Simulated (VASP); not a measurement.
A run of VASP 6.6.1 is set up as follows.

The input INCAR:

```
SYSTEM = GePd
PREC = Accurate
ENCUT = 520
EDIFF = 1E-6
ISMEAR = -1
SIGMA = 0.05
LREAL = .FALSE.
LASPH = .TRUE.
NELM = 80
ALGO = Normal
ISIF = 2
LWAVE = .FALSE.
LCHARG = .FALSE.
LMAXMIX = 4
LDAU = .TRUE.
LDAUTYPE = 2
LDAUL = -1 2
LDAUU = 0 5
LDAUJ = 0 0
LDAUPRINT = 1
GGA = PE
```

Contents of KPOINTS:

```
Automatic mesh
0
G
  8 8 8
  0 0 0
```

POSCAR

```
GePd
1.0
    3.1716700000      0.0000000000      0.0000000000
    0.0000000000      3.1716700000      0.0000000000
    0.0000000000      0.0000000000      3.1716700000
Ge Pd
1 1
Direct
    0.0000000000      0.0000000000      0.0000000000
    0.5000000000      0.5000000000      0.5000000000
```

Potentials or basis: VASP PAW PBE potentials, release 64 (Ge_d, Pd).

The run is started by

```console
$ cat potpaw_PBE.64/Ge_d/POTCAR potpaw_PBE.64/Pd/POTCAR > POTCAR
$ mpirun -np 1 vasp_std > vasp.out
```

Problem. Predict the pressure.

Solution. -4.5 GPa.

Problem. Predict the band gap on the k mesh.

Solution. None (metal or under the smearing width).

Eigenvalues of the final occupation matrices:
```
    site  spin  trace               eigenvalues
site 2 d     1   4.62  0.91 0.91 0.91 0.95 0.95
site 2 d     2   4.62  0.91 0.91 0.91 0.95 0.95
```

Caveat: U without spin polarisation on a metal has little footing; the U is typed as a test and isn't derived for this compound.

Run time: the PBE+U single point behind this (2 atoms in its input) took 7 s of wall time on one MPI rank of Intel Xeon Platinum 8488C (Sapphire Rapids). The host was shared, so the time is rough.
